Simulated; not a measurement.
input.yaml

```yaml
crystal:
  lattice:
    - [2.4967786788, 0.0, 0.0]
    - [-1.2483893394, 2.1622737635, 0.0]
    - [0.0, 0.0, 8.0590714405]
  atoms:
    - { symbol: Mn, position: [1.0, 1.0, 0.0] }
    - { symbol: Mn, position: [1.0, 0.0, 0.5] }
    - { symbol: Mn, position: [0.3333333333, 0.6666666667, 0.25] }
    - { symbol: Mn, position: [0.6666666667, 0.3333333333, 0.75] }
hamiltonian:
  xc: revpbe
  pseudopotentials:
    kind: paw
    paw:
      Mn: "pseudopotentials/Mn.paw"
basis:
  ecutwfc: 420
  fft_grid_basis: typed
kpoints:
  mp_grid: { grid: [16, 16, 5], shift: [0, 0, 0] }
magnetization:
  spin_polarized: false
scf:
  occupations: { method: fermi_dirac, width: 0.1 }
  lower_state_search: "off"
output:
  stress: true
  write_density: true
  write_potential: true
  elf: true
  volumetric_format: npy
```

and its output:

```
Engine: dft, x86_64-unknown-linux-gnu
Pseudopotentials: kind: paw
Pseudopotential: Mn, paw, valence charge 15, recommended cutoff 420 eV (normal) 
Functional definition: revPBE
  parameter kappa = 1.245
  parameter beta = 0.06672455060314922
  exchange = pbe_x(kappa = kappa, mu = beta*pi^2/3)
  correlation = pbe_c(beta = beta)
Crystal: 4 atoms, lattice volume = 43.509 Å³
Basis set: ecut = 420 eV, 825 PW (Γ)
Bands: 36, of which v1, the nominal top of the filled ones, is band 30 counted from 1 (29 counted from 0)
Symmetry: 24 space group operations
Space group: P63/mmc (ITA 194), of the structure as read, at distance tolerance 3.5e-5 Å
k-points: 90 of 1280
Non-local potential: Mn, projectors of the file, l = 0: 3, l = 1: 2, l = 2: 3, l = 3: 1
PAW form: soft (Blöchl's): semilocal exchange-correlation on the pseudo side does not see the compensation charge
PAW frozen core: Mn, regenerated for the run's functional, and the local potential with it (the file was generated under x = pbe(κ = 0.804, μ = 0.2195149727645171), c = pbe(β = 0.06672455060314922))
PAW one-centre angular grid: Mn, 590 points (default); XC on 64 Gauss nodes
Initial density: superposition of atomic densities (neutral atoms: chi_scale 0, normalization atom), corrected by the library's trained network
Initial wavefunctions: pseudopotential atomic-orbital guess
Functional: x = revpbe(κ = 1.245, μ = 0.2195149727645171), c = pbe(β = 0.06672455060314922)
SCF iter   1: F=—  HF=-15608.324848 eV  |F-HF|=—  |Δ(HF+E_count)|=         —  Δρ=1.06e-2  dr2=1.83e-2  ethr=1.77e-3  ⟨swp⟩=5.2  Hψ=21133  notcnv=0
automatic band count: the SCF goes on with 42 bands, as 36 were too few: the levels above may hold too much charge
SCF iter   2: F=—  HF=-15608.323396 eV  |F-HF|=—  |Δ(HF+E_count)|=   1.45e-3  Δρ=4.96e-3  dr2=6.36e-3  ethr=3.05e-5  ⟨swp⟩=1.9  Hψ=4871  notcnv=0  defer=14
SCF iter   3: F=—  HF=-15608.323250 eV  |F-HF|=—  |Δ(HF+E_count)|=   1.46e-4  Δρ=2.24e-3  dr2=1.04e-3  ethr=1.06e-5  ⟨swp⟩=1.1  Hψ=3730  notcnv=0  defer=14
SCF iter   4: F=—  HF=-15608.323309 eV  |F-HF|=—  |Δ(HF+E_count)|=   5.89e-5  Δρ=7.64e-4  dr2=1.16e-4  ethr=1.73e-6  ⟨swp⟩=1.9  Hψ=5409  notcnv=0  defer=14
SCF iter   5: F=—  HF=-15608.323290 eV  |F-HF|=—  |Δ(HF+E_count)|=   1.83e-5  Δρ=7.80e-5  dr2=1.05e-6  ethr=1.94e-7  ⟨swp⟩=2.3  Hψ=5125  notcnv=0  defer=14
SCF iter   6: F=—  HF=-15608.323287 eV  |F-HF|=—  |Δ(HF+E_count)|=   3.48e-6  Δρ=1.90e-5  dr2=1.25e-7  ethr=1.67e-10  ⟨swp⟩=10.4  Hψ=26432  notcnv=0
SCF iter   7: F=-15608.323287 eV  HF=-15608.323287 eV  |F-HF|=4.29e-10  |Δ(HF+E_count)|=   7.86e-9  Δρ=1.51e-6  dr2=4.32e-10  ethr=1.67e-10  ⟨swp⟩=6.8  Hψ=19280  notcnv=0
SCF 1 converged in 7 iterations: F = -15608.323287 eV  dr2 = 4.32e-10
SCF converged after 7 iterations
Free energy (F): -15608.323287 eV
Harris-Foulkes:  -15608.323287 eV  (|F-HF|=4.29e-10)
Internal energy: -15608.145425 eV  (E = F + TS)
E sigma→0 (E₀):  -15608.234356 eV
Entropy (-TS):   -0.177861 eV (-44.465 meV/atom)
Fermi energy:    20.065909 eV
--- Per-component energies (eV) ---
  E_band       = -642.472480
  E_kinetic    = 1232.315330
  E_local      = -6295.711565  (includes V_loc(G=0)·N_el)
  E_nonlocal   = 942.821664
  E_hartree    = 2620.254933
  E_xc         = -463.001448
  E_vxc        = -592.861689  (∫ρ·V_xc dr)
  E_paw        = -5198.106079  (= ΣΔE_a)
  E_vpaw       = -1169.544660  (= ΣTr[D̂ρ^β])
  E_aug_tail   = -0.000034  (compensation charges beyond the density's cutoff)
  E_ewald      = -8446.576099
  E_core_change = -0.142127  (= ΣΔE_core)
  E_smearing   = -0.177861  (= −TS)
  E_closure    = -0.000000  (closes the sum)
  Σ components = -15608.323287   (vs F -15608.323287, Δ=0.00e0)
--- Stress (GPa, compression-positive) ---
        0.035031      -0.000000       0.000000
        0.000000       0.035031       0.000000
        0.000000       0.000000       0.043894
  P = ⅓ Tr σ = 0.0380 GPa (0.380 kbar)
--- Band table (eV; the first three rows and the last of 90) ---
  k-point 0: bands = ["-59.2689", "-59.2008", "-59.1816", "-59.1128", "-28.2735", "-27.9321", "-27.8695", "-27.6277", "-27.6277", "-27.5791", "-27.5791", "-27.5737", "-27.5737", "-27.5248", "-27.5248", "-27.5170", "11.8034", "14.0915", "14.1212", "15.6120", "18.4426", "18.4999", "18.8971", "18.8971", "18.9160", "18.9160", "19.0764", "19.3106", "19.3106", "19.3786", "19.3786", "20.3167", "20.3167", "20.6780", "20.7639", "20.7639", "21.1988", "21.1988", "21.7565", "21.7565", "29.1598", "36.4355"]
  k-point 1: bands = ["-59.2652", "-59.2170", "-59.1654", "-59.1166", "-28.2556", "-28.0208", "-27.7797", "-27.6252", "-27.6252", "-27.5925", "-27.5925", "-27.5603", "-27.5603", "-27.5359", "-27.5273", "-27.5273", "11.9104", "13.3789", "14.7864", "15.5941", "18.5431", "18.5963", "18.9228", "18.9228", "18.9456", "18.9456", "19.0316", "19.2647", "19.2647", "19.3291", "19.3291", "20.3737", "20.3737", "20.3760", "20.7318", "20.7318", "21.2602", "21.2602", "21.7097", "21.7097", "29.6372", "34.4906"]
  k-point 2: bands = ["-59.2544", "-59.2376", "-59.1445", "-59.1275", "-28.2036", "-28.1226", "-27.6752", "-27.6180", "-27.6180", "-27.6067", "-27.6067", "-27.5907", "-27.5460", "-27.5460", "-27.5346", "-27.5346", "12.2252", "12.7279", "15.2697", "15.5098", "18.7329", "18.9074", "18.9883", "18.9883", "18.9961", "19.0105", "19.0105", "19.1823", "19.1823", "19.2213", "19.2213", "19.6857", "20.5032", "20.5032", "20.6379", "20.6379", "21.4115", "21.4115", "21.5820", "21.5820", "30.8792", "32.5698"]
  k-point 89: bands = ["-59.0972", "-59.0967", "-59.0758", "-59.0753", "-28.1007", "-28.0922", "-28.0661", "-28.0267", "-27.9628", "-27.9530", "-27.9097", "-27.8933", "-27.7344", "-27.7246", "-27.6959", "-27.6631", "16.7567", "16.7683", "17.0898", "17.1207", "17.2933", "17.3024", "17.3554", "17.4060", "18.4458", "18.5026", "18.5712", "18.5818", "19.9733", "19.9936", "20.6388", "20.6862", "21.4867", "21.5799", "21.7621", "21.7640", "26.0956", "26.3356", "27.7645", "27.7884", "28.2741", "28.6806"]
```

Run time: the revPBE equation of state behind this (4 atoms in its input) needed 3.8 s of wall time on 2 threads of Intel Xeon 6975P-C (Granite Rapids). The host was shared, so the time is rough. The program was a development build.
